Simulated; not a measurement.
**CsCeS₂: settings compared**

Launch command:

```bash
dft run input.yaml --threads 1 --pin off --max-ram 2560MiB --backend cpu --events-out ev --progress --plain --runs-dir out
```

The input file (plane waves):

```yaml
crystal:
  lattice:
    - [2.168389, 3.755758, 0.0]
    - [-2.168389, 3.755758, 0.0]
    - [0.0, -2.503839, 7.774357]
  atoms:
    - { symbol: Ce, position: [0.5, 0.5, 0.5] }
    - { symbol: S, position: [0.2334, 0.2334, 0.7002] }
    - { symbol: S, position: [0.7666, 0.7666, 0.2998] }
    - { symbol: Cs, position: [0.0, 0.0, 0.0] }
  symmetry: { tolerance: 0.0003 }
kpoints:
  mp_grid: { grid: [5, 5, 5], shift: [0, 0, 0] }
magnetization:
  spin_polarized: false
scf:
  occupations: { method: fermi_dirac }
hamiltonian:
  pseudopotentials: { kind: paw }
  xc: pbe
basis:
  ecutwfc: 420
output:
  forces: true
  stress: true
  eigenvalues: true
```

Origin of the cell: a known structure type with other elements, at an estimated volume, so it need not be a known compound.

The smearing width isn't typed, so it takes its default of 0.1 eV.

Output of this run (shortened):

```
band count auto-derived: 27 (N_el = 33.0; filled up to band 17; 21 by the electrons, moments and atoms)
Pseudopotentials: kind: paw
Pseudopotential: Ce, paw, valence charge 12, recommended cutoff 420 eV (normal), Ce.paw
Pseudopotential: S, paw, valence charge 6, recommended cutoff 420 eV (normal), S.paw
Pseudopotential: Cs, paw, valence charge 9, recommended cutoff 420 eV (normal), Cs.paw
Functional definition: PBE
  exchange = pbe_x(kappa = kappa, mu = beta*pi^2/3)
  correlation = pbe_c(beta = beta)
Crystal: 4 atoms, lattice volume = 126.628 Å³
Basis set: ecut = 420 eV, 2479 PW (Γ), exchange–correlation on 60×60×120 points (8 copies of the dense FFT grid, shifted against one another)
Bands: 27, of which v1, the nominal top of the filled ones, is band 17 counted from 1 (16 counted from 0)
Symmetry: 12 space group operations
[… 8 lines left out …]
Initial density: superposition of atomic densities (neutral atoms: chi_scale 0, normalization atom), corrected by the library's trained network
Functional: x = pbe(κ = 0.804, μ = 0.219515), c = pbe(β = 0.066725)
SCF iter   1: F=—  HF=-14057.451082 eV  Δρ=1.25e-3  dr2=1.46e-3
SCF iter   2: F=—  HF=-14057.452382 eV  Δρ=1.08e-3  dr2=7.93e-4
SCF iter   3: F=—  HF=-14057.453437 eV  Δρ=2.34e-3  dr2=3.05e-3  recentre
SCF iter   4: F=—  HF=-14057.452150 eV  Δρ=1.42e-4  dr2=1.91e-5
SCF iter   5: F=—  HF=-14057.452110 eV  Δρ=5.09e-5  dr2=3.78e-6
SCF iter   6: F=—  HF=-14057.452112 eV  Δρ=2.02e-5  dr2=5.11e-7
SCF iter   7: F=—  HF=-14057.452113 eV  Δρ=9.46e-6  dr2=1.57e-7
SCF iter   8: F=-14057.452113 eV  HF=-14057.452113 eV  Δρ=3.17e-6  dr2=2.35e-8
SCF 1 converged in 8 iterations: F = -14057.452113 eV  dr2 = 2.35e-8
SCF converged after 8 iterations
Free energy (F): -14057.452113 eV
Harris-Foulkes:  -14057.452113 eV  (|F-HF|=2.02e-8)
Internal energy: -14057.123760 eV  (E = F + TS)
E sigma→0 (E₀):  -14057.287936 eV
Entropy (-TS):   -0.328352 eV (-82.088 meV/atom)
Fermi energy:    8.083355 eV
--- Per-component energies (eV) ---
  E_band       = -98.809277
  E_kinetic    = 722.329340
  E_local      = -1074.567536  (includes V_loc(G=0)·N_el)
  E_nonlocal   = 51.825873
  E_hartree    = 373.177196
  E_xc         = -591.111192
  E_vxc        = -548.136156  (∫ρ·V_xc dr)
  E_paw        = -11748.199601  (= ΣΔE_a)
  E_vpaw       = 3.388912  (= ΣTr[D̂ρ^β])
  E_aug_tail   = 0.000002  (compensation charges beyond the density's cutoff)
  E_ewald      = -1790.577841
  E_smearing   = -0.328352  (= −TS)
  Σ components = -14057.452113   (vs F -14057.452113, Δ=0.00e0)
--- Forces (eV/Å), atoms counted from 1 ---
  atom   1  Ce     0.000000     0.000000     0.000000
  atom   2  S      0.000000     0.000000    -0.804769
  atom   3  S     -0.000000    -0.000000     0.804769
  atom   4  Cs     0.000000    -0.000000     0.000000
  max |Σ_I F_I| component: 4.63e-18 eV/Å
--- Stress (GPa, compression-positive) ---
       -1.406944      -0.000000       0.000000
        0.000000      -1.406944      -0.000000
        0.000000      -0.000000       0.739487
  P = ⅓ Tr σ = -0.6915 GPa (-6.915 kbar)
```

The same input was run again with these changes:

1. `accuracy` default → high
2. `basis.xc_grid` default → 1
3. `kpoints.mp_grid.grid` [5, 5, 5] → [2, 2, 2]
4. `scf.eigensolver.kind` default → davidson; `hamiltonian.hubbard` default → { sites: [{ species: Ce, l: f, u_eff: 3.0 }], double_counting: amf }

| run | end | SCF iterations | P (GPa) | max force component (eV/Å) | gap on mesh (eV) | moment (μB) | ΔE(σ→0) (meV/atom) |
| --- | --- | --- | --- | --- | --- | --- | --- |
| base | converged | 8 | -0.69 | 0.805 | – | – | 0 |
| 1 | converged | 11 | -0.69 | 0.805 | – | – | 0.00 |
| 2 | converged | 8 | -0.69 | 0.805 | – | – | -0.01 |
| 3 | converged | 8 | -0.60 | 0.841 | – | – | 37.84 |
| 4 | converged | 18 | -0.53 | 0.776 | – | – | – |

Energies are compared only where functional, datasets, charge and starting cell are the same.

Not properties of the system: run 3 (too coarse or loose: `kpoints.mp_grid.grid` = [2, 2, 2]).

Caveats of the base run: f shells without a U or exact exchange are poorly placed; no spin polarisation, so a magnetic state may lie lower; no spin-orbit coupling, though heavy elements are present; the k mesh is coarse if the cell is a metal.

The base run ran for 7.7 s on 1 thread of Arm Neoverse N1, with other jobs on the host, peak memory 0.4 GiB, from the program's own first density.
